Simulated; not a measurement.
# Ag₃Sb: reading a single point

```xyz
8
Lattice="6.0709 0.0369 -0.0214 0.0299 4.8908 -0.0103 -0.0187 -0.0111 5.2846" Properties=species:S:1:pos:R:3 pbc="T T T"
Ag    1.5546    0.0279    4.4174
Ag    4.5840    0.0198    4.4330
Ag    4.5951    2.4381    0.8838
Ag    1.5286    2.4902    0.8138
Sb    6.0161    0.1175    1.6781
Sb    3.0301    2.4194    3.4926
Ag    6.0665    2.4640    3.5382
Ag    3.0329    0.0338    1.6950
```

The numbers come from plane-wave PAW DFT: r2SCAN, no spin polarisation, 500 eV, 3×4×4 (shifted by 0, 0, 0.5 steps) k points, fermi-dirac occupations (width 0.129 eV). Nothing was relaxed.

- Forces: The largest is on Ag3 (and as large on other atoms): 0.47 eV/Å, components (-0.10, 0.31, -0.33). It makes 149° with the line to a nearest neighbour, Sb5 at 2.83 Å, pointing away from it.
- Stress: The pressure is -0.3 GPa (compression positive), so with the atoms held at these fractions the cell is close to zero pressure. The principal stresses -1.2, 0.0, 0.3 GPa differ, so its shape would change too.
- Electronic structure: It is a metal, with about 1 states/eV a cell as the mean within 0.25 eV of the Fermi level, mostly Sb p (54 %), Ag s (18 %) and Ag d (14 %).
- Charges: Bader charges in e: Ag +0.03, Sb -0.10. In the mean Ag gives up most and Sb takes most.

Origin: a known structure type with other elements, at an estimated volume, so it need not be a known compound. Caveats: the k mesh is coarse if the cell is a metal.

Cost: the run behind this (8 atoms in its input) took 2.7 min of wall time on one thread (processor not recorded). The program was a development build.
